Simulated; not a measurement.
## LaBi: energy above given cell and pressure against volume ratio

Plane-wave density functional theory, PAW datasets, Gaussian smearing 0.05 eV: equation of state, the given zero-pressure cell scaled in volume with shape and atoms relaxed. The results are calculated, by an electronic-structure code.

The cell before it is scaled or strained (space group Fm-3m, No. 225):
```
CELL_PARAMETERS angstrom
0.00000 3.34780 3.34780
3.34780 0.00000 3.34780
3.34780 3.34780 0.00000
ATOMIC_POSITIONS crystal
La 0.50000 0.50000 0.50000
Bi 0.00000 0.00000 0.00000
```

Settings of every row: functional rPW86-PBE; exact exchange fraction 0; fraction rule fixed; exchange screening 0 Å⁻¹; dispersion rVV10; spin treatment none; moment partition spheres; spin axis none; wave cutoff 420 eV; k mesh 8x8x8.

Atom hubbard u: 0 on all atoms.

Limits: no spin-orbit coupling, which matters for these elements.

```csv
row,volume ratio,V (Å³/atom),energy above given cell (meV per atom),pressure (GPa)
1,0.96,36.021,9.49,2.11
2,0.98,36.771,2.28,0.99
3,1,37.522,0,-0.02
4,1.02,38.272,2.2,-0.93
5,1.04,39.023,?,?
```

Question: what energy above given cell and pressure should row 5 give?

Worked fit of energy above given cell. Take u = (V_r/V)^(2/3) − 1 with V_r = 37.147 Å³ an atom, which is twice the finite (Eulerian) strain; such expansions in the strain, on which the Birch-Murnaghan equation of state is built, carry the rest volume and the bulk modulus. The shown rows have u = 0.02073, 0.00681, -0.00667, -0.01969. Least squares give energy above given cell = 0.549 + 167.13 × u + 12744.2 × u² meV per atom; a straight line predicts inner rows, each left out in turn, worse (root mean square 3.3 against 0.0034 meV per atom). All shown rows lie on it to the printed digit. Its lowest point lies at u = -0.0066, or V = 37.52 Å³ an atom, and the curvature there gives the bulk modulus with shape and atoms relaxed, B = (4/9)(1 + u)² E″(u)/V = 47.7 GPa. The withheld row has u = -0.03231, so the fit gives 0.549 + 167.13 × (-0.03231) + 12744.2 × (-0.03231)² = 8.45 meV per atom.

The calculation gave 8.46 meV per atom. The fit lies 0.01 meV per atom (0.11 % of the column's range) below it, one unit of the last digit. This row lies beyond the range of the fit.

Worked fit of pressure. Take u = (V_r/V)^(2/3) − 1 with V_r = 37.147 Å³ an atom, which is twice the finite (Eulerian) strain; such expansions in the strain, on which the Birch-Murnaghan equation of state is built, carry the rest volume and the bulk modulus. The shown rows have u = 0.02073, 0.00681, -0.00667, -0.01969. Least squares give pressure = 0.471 + 75 × u + 196.2 × u² GPa; a straight line predicts inner rows, each left out in turn, worse (root mean square 0.051 against 0.0015 GPa). All shown rows lie on it to the printed digit. The pressure vanishes at u = -0.0064, or V = 37.51 Å³ an atom, and there the bulk modulus with shape and atoms relaxed is B = −V dP/dV = (2/3)(1 + u) dP/du = 48 GPa. The withheld row has u = -0.03231, so the fit gives 0.471 + 75 × (-0.03231) + 196.2 × (-0.03231)² = -1.75 GPa.

The calculation gave -1.75 GPa. The fit meets it to the printed digit. This row lies beyond the range of the fit.

Cost: 5 of the runs behind this (inputs of 2 atoms) needed 1 to 1.1 s of wall time each (median 1 s), on 4 threads of Arm Neoverse V2. Launch command: `dft run input.yaml --threads 4 --pin off --max-ram 6144MiB --backend cpu --events-out ev --progress --plain --runs-dir out`. The hosts were shared with other jobs. The program was a development build.
